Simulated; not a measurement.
SnSe2 on the sites of MgF2 (No. 58): a relaxation of cell and atoms (PBEsol). The start is a rough guess from atomic radii.

```yaml
crystal:
  lattice:
    - [6.25076589, 0.0, 0.0]
    - [0.0, 6.3732218, 0.0]
    - [0.0, 0.0, 4.16225989]
  atoms:
    - { symbol: Sn, position: [0.5, 0.5, 0.5] }
    - { symbol: Sn, position: [0.0, 0.0, 0.0] }
    - { symbol: Se, position: [0.785832, 0.179816, 0.5] }
    - { symbol: Se, position: [0.214168, 0.820184, 0.5] }
    - { symbol: Se, position: [0.285832, 0.320184, 0.0] }
    - { symbol: Se, position: [0.714168, 0.679816, 0.0] }
kpoints:
  mp_grid: { grid: [4, 4, 6] }
hamiltonian:
  xc: pbesol
scf:
  occupations: { method: fermi_dirac, width: 0.03 }
relax:
  f_tol: 0.01
  cell: {}
  max_steps: 120
```

The trajectory has 10 recorded frames, each with positions in Å and forces in eV/Å. The last, and any step after a large change of cell, is solved on a basis re-selected at its cell; pressure is positive in compression.

Step 1: energy 0.0 meV/atom from step 1, largest force component 0.218 eV/Å, pressure -1.30 GPa
```xyz
6
Lattice="6.2508 0.0000 0.0000 0.0000 6.3732 0.0000 0.0000 0.0000 4.1623" Properties=species:S:1:pos:R:3:forces:R:3 pbc="T T T"
Sn    3.1254    3.1866    2.0811    0.0000    0.0000    0.0000
Sn    0.0000    0.0000    0.0000    0.0000    0.0000    0.0000
Se    4.9121    1.1460    2.0811    0.0259   -0.2176    0.0000
Se    1.3387    5.2272    2.0811   -0.0259    0.2176    0.0000
Se    1.7867    2.0406    0.0000    0.0259    0.2176    0.0000
Se    4.4641    4.3326    0.0000   -0.0259   -0.2176    0.0000
```

Step 2: energy -26.2 meV/atom from step 1, largest force component 0.166 eV/Å, pressure +0.65 GPa
```xyz
6
Lattice="6.1832 0.0000 0.0000 0.0000 6.3471 0.0000 0.0000 0.0000 4.0388" Properties=species:S:1:pos:R:3:forces:R:3 pbc="T T T"
Sn    3.0916    3.1736    2.0194    0.0000    0.0000    0.0000
Sn    0.0000    0.0000    0.0000    0.0000    0.0000    0.0000
Se    4.7399    1.0049    2.0194   -0.1659   -0.0931    0.0000
Se    1.4433    5.3422    2.0194    0.1659    0.0931    0.0000
Se    1.6483    2.1687    0.0000   -0.1659    0.0931    0.0000
Se    4.5349    4.1785    0.0000    0.1659   -0.0931    0.0000
```

Step 3: energy -45.3 meV/atom from step 1, largest force component 0.126 eV/Å, pressure -0.03 GPa
```xyz
6
Lattice="6.1720 0.0000 0.0000 0.0000 6.4297 0.0000 0.0000 0.0000 3.9547" Properties=species:S:1:pos:R:3:forces:R:3 pbc="T T T"
Sn    3.0860    3.2148    1.9774    0.0000    0.0000    0.0000
Sn    0.0000    0.0000    0.0000    0.0000    0.0000    0.0000
Se    4.5829    0.8926    1.9774    0.0373   -0.1261    0.0000
Se    1.5892    5.5371    1.9774   -0.0373    0.1261    0.0000
Se    1.4969    2.3223    0.0000    0.0373    0.1261    0.0000
Se    4.6752    4.1074    0.0000   -0.0373   -0.1261    0.0000
```

Step 4 (rejected): energy -41.7 meV/atom from step 1, largest force component 0.146 eV/Å, pressure +0.32 GPa
```xyz
6
Lattice="6.1123 0.0000 0.0000 0.0000 6.4250 0.0000 0.0000 0.0000 3.9339" Properties=species:S:1:pos:R:3:forces:R:3 pbc="T T T"
Sn    3.0561    3.2125    1.9669    0.0000    0.0000    0.0000
Sn    0.0000    0.0000    0.0000    0.0000    0.0000    0.0000
Se    4.4448    0.7506    1.9669    0.0490    0.1464    0.0000
Se    1.6675    5.6744    1.9669   -0.0490   -0.1464    0.0000
Se    1.3886    2.4619    0.0000    0.0490   -0.1464    0.0000
Se    4.7236    3.9631    0.0000   -0.0490    0.1464    0.0000
```

Step 5: energy -47.7 meV/atom from step 1, largest force component 0.009 eV/Å, pressure -0.18 GPa
```xyz
6
Lattice="6.1958 0.0000 0.0000 0.0000 6.4094 0.0000 0.0000 0.0000 3.9477" Properties=species:S:1:pos:R:3:forces:R:3 pbc="T T T"
Sn    3.0979    3.2047    1.9739    0.0000    0.0000    0.0000
Sn    0.0000    0.0000    0.0000    0.0000    0.0000    0.0000
Se    4.5730    0.8283    1.9739   -0.0085   -0.0035    0.0000
Se    1.6228    5.5811    1.9739    0.0085    0.0035    0.0000
Se    1.4751    2.3764    0.0000   -0.0085    0.0035    0.0000
Se    4.7208    4.0330    0.0000    0.0085   -0.0035    0.0000
```

Step 6: energy -47.8 meV/atom from step 1, largest force component 0.003 eV/Å, pressure +0.04 GPa
```xyz
6
Lattice="6.2011 0.0000 0.0000 0.0000 6.3913 0.0000 0.0000 0.0000 3.9339" Properties=species:S:1:pos:R:3:forces:R:3 pbc="T T T"
Sn    3.1005    3.1956    1.9670    0.0000    0.0000    0.0000
Sn    0.0000    0.0000    0.0000    0.0000    0.0000    0.0000
Se    4.5652    0.8128    1.9670    0.0027    0.0006    0.0000
Se    1.6359    5.5785    1.9670   -0.0027   -0.0006    0.0000
Se    1.4646    2.3828    0.0000    0.0027   -0.0006    0.0000
Se    4.7364    4.0084    0.0000   -0.0027    0.0006    0.0000
```

Step 7: energy -47.9 meV/atom from step 1, largest force component 0.004 eV/Å, pressure +0.01 GPa
```xyz
6
Lattice="6.2060 0.0000 0.0000 0.0000 6.3795 0.0000 0.0000 0.0000 3.9402" Properties=species:S:1:pos:R:3:forces:R:3 pbc="T T T"
Sn    3.1030    3.1897    1.9701    0.0000    0.0000    0.0000
Sn    0.0000    0.0000    0.0000    0.0000    0.0000    0.0000
Se    4.5707    0.8095    1.9701   -0.0035    0.0043    0.0000
Se    1.6353    5.5699    1.9701    0.0035   -0.0043    0.0000
Se    1.4677    2.3802    0.0000   -0.0035   -0.0043    0.0000
Se    4.7383    3.9993    0.0000    0.0035    0.0043    0.0000
```

Step 8: energy -47.9 meV/atom from step 1, largest force component 0.003 eV/Å, pressure -0.02 GPa
```xyz
6
Lattice="6.2184 0.0000 0.0000 0.0000 6.3639 0.0000 0.0000 0.0000 3.9427" Properties=species:S:1:pos:R:3:forces:R:3 pbc="T T T"
Sn    3.1092    3.1819    1.9714    0.0000    0.0000    0.0000
Sn    0.0000    0.0000    0.0000    0.0000    0.0000    0.0000
Se    4.5802    0.8047    1.9714   -0.0029    0.0025    0.0000
Se    1.6382    5.5592    1.9714    0.0029   -0.0025    0.0000
Se    1.4710    2.3772    0.0000   -0.0029   -0.0025    0.0000
Se    4.7474    3.9866    0.0000    0.0029    0.0025    0.0000
```

Step 9: energy -47.9 meV/atom from step 1, largest force component 0.001 eV/Å, pressure 0.00 GPa
```xyz
6
Lattice="6.2129 0.0000 0.0000 0.0000 6.3653 0.0000 0.0000 0.0000 3.9439" Properties=species:S:1:pos:R:3:forces:R:3 pbc="T T T"
Sn    3.1064    3.1826    1.9720    0.0000    0.0000    0.0000
Sn    0.0000    0.0000    0.0000    0.0000    0.0000    0.0000
Se    4.5761    0.8062    1.9720   -0.0014    0.0008    0.0000
Se    1.6368    5.5591    1.9720    0.0014   -0.0008    0.0000
Se    1.4697    2.3764    0.0000   -0.0014   -0.0008    0.0000
Se    4.7432    3.9889    0.0000    0.0014    0.0008    0.0000
```

Step 10: energy -47.6 meV/atom from step 1, largest force component 0.002 eV/Å, pressure 0.00 GPa
```xyz
6
Lattice="6.2129 0.0000 0.0000 0.0000 6.3653 0.0000 0.0000 0.0000 3.9439" Properties=species:S:1:pos:R:3:forces:R:3 pbc="T T T"
Sn    3.1064    3.1826    1.9720    0.0000    0.0000    0.0000
Sn    0.0000    0.0000    0.0000    0.0000    0.0000    0.0000
Se    4.5761    0.8062    1.9720   -0.0018    0.0009    0.0000
Se    1.6368    5.5591    1.9720    0.0018   -0.0009    0.0000
Se    1.4697    2.3764    0.0000   -0.0018   -0.0009    0.0000
Se    4.7432    3.9889    0.0000    0.0018    0.0009    0.0000
```

In 9 steps the volume changed by -5.9 %; between the first SCF and the last, each on a basis chosen for its cell, the energy fell by 47.6 meV an atom. Final cell: the symmetry is Pnnm (No. 58, orthorhombic); conventional cell a = 6.213 Å, b = 6.365 Å, c = 3.944 Å, 25.99 Å³ an atom. Sn has 6 Se at 2.69–2.79 Å; Se has 3 Sn at 2.69–2.79 Å.

Run as `dft run input.yaml --threads 2 --pin off --max-ram 29491MiB --backend cpu --events-out ev --progress --plain --runs-dir out`. It took 55 s on 2 threads of AMD EPYC 7R13 Processor (Zen 3) (shared host); peak host memory 0.76 GiB.

The cell comes from a prototype generator: it can be a known phase or a hypothetical one. Spin polarisation is off.
